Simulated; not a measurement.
A simulated pattern of a form of Mg₂Zn₃O. Kinematic powder pattern with Cu Kα radiation (1.5418 Å), neutral-atom form factors and the Lorentz–polarisation factor, no thermal motion; peaks from 8° to 90° over 1 % of the strongest.

| 2θ (°) | d (Å) | I (%) |
| --- | --- | --- |
| 23.97 | 3.713 | 4.4 |
| 32.15 | 2.785 | 1.0 |
| 35.25 | 2.546 | 33 |
| 38.01 | 2.367 | 100 |
| 40.49 | 2.228 | 22 |
| 42.27 | 2.138 | 39 |
| 47.71 | 1.906 | 36 |
| 49.07 | 1.856 | 6.1 |
| 54.08 | 1.696 | 2.1 |
| 61.23 | 1.514 | 2.7 |
| 61.40 | 1.510 | 25 |
| 62.02 | 1.496 | 3.4 |
| 66.89 | 1.399 | 1.1 |
| 69.10 | 1.359 | 15 |
| 72.82 | 1.299 | 3.7 |
| 74.54 | 1.273 | 12 |
| 76.16 | 1.250 | 19 |
| 77.37 | 1.233 | 6.2 |
| 77.70 | 1.229 | 5.8 |
| 81.28 | 1.184 | 6.5 |
| 82.31 | 1.171 | 7.1 |
| 87.12 | 1.119 | 6.1 |
| 87.60 | 1.114 | 1.8 |

The cell is a computed one, relaxed with DFT PBE, scalar-relativistic, plane waves, PAW, from a structure search; it needn't be the ground state.

Question: Give the space group, the cell and the sites.

Answer: Space group P-3m1 (No. 164), trigonal, a = 3.020 Å, c = 11.138 Å. Mg is surrounded by 3 O at 2.14 Å, 3 Zn at 2.84 Å and 9 Mg at 3.02–3.04 Å; Zn on a site of symmetry 3m is surrounded by 3 Zn at 2.71 Å, 3 Mg at 2.84 Å and 6 Zn at 3.02 Å; Zn on a site of symmetry -3m is surrounded by 6 Zn at 2.71 Å and 6 Zn at 3.02 Å; O is surrounded by 6 Mg at 2.14 Å.

```cif
data_structure
_symmetry_space_group_name_H-M 'P-3m1'
_symmetry_Int_Tables_number 164
_cell_length_a 3.0200
_cell_length_b 3.0200
_cell_length_c 11.1382
_cell_angle_alpha 90.000
_cell_angle_beta 90.000
_cell_angle_gamma 120.000
_cell_volume 87.98
loop_
_atom_site_label
_atom_site_type_symbol
_atom_site_symmetry_multiplicity
_atom_site_Wyckoff_symbol
_atom_site_fract_x
_atom_site_fract_y
_atom_site_fract_z
_atom_site_occupancy
Mg1 Mg 2 d 0.66667 0.33333 0.88808 1
Zn1 Zn 2 d 0.33333 0.66667 0.68678 1
Zn2 Zn 1 b 0.00000 0.00000 0.50000 1
O1 O 1 a 0.00000 0.00000 0.00000 1
```

This is the computed cell; others can give like lines.

One of the runs behind this, the PBE cell relaxation (6 atoms in its input), took 42 s of wall time on one thread of Intel Xeon 6975P-C (Granite Rapids), with a peak memory of 0.52 GiB. Launch command: `dft run input.yaml --threads 1 --pin off --max-ram 2560MiB --backend cpu --events-out ev --progress --plain --runs-dir out`. The host was shared with other jobs. The program was a development build.
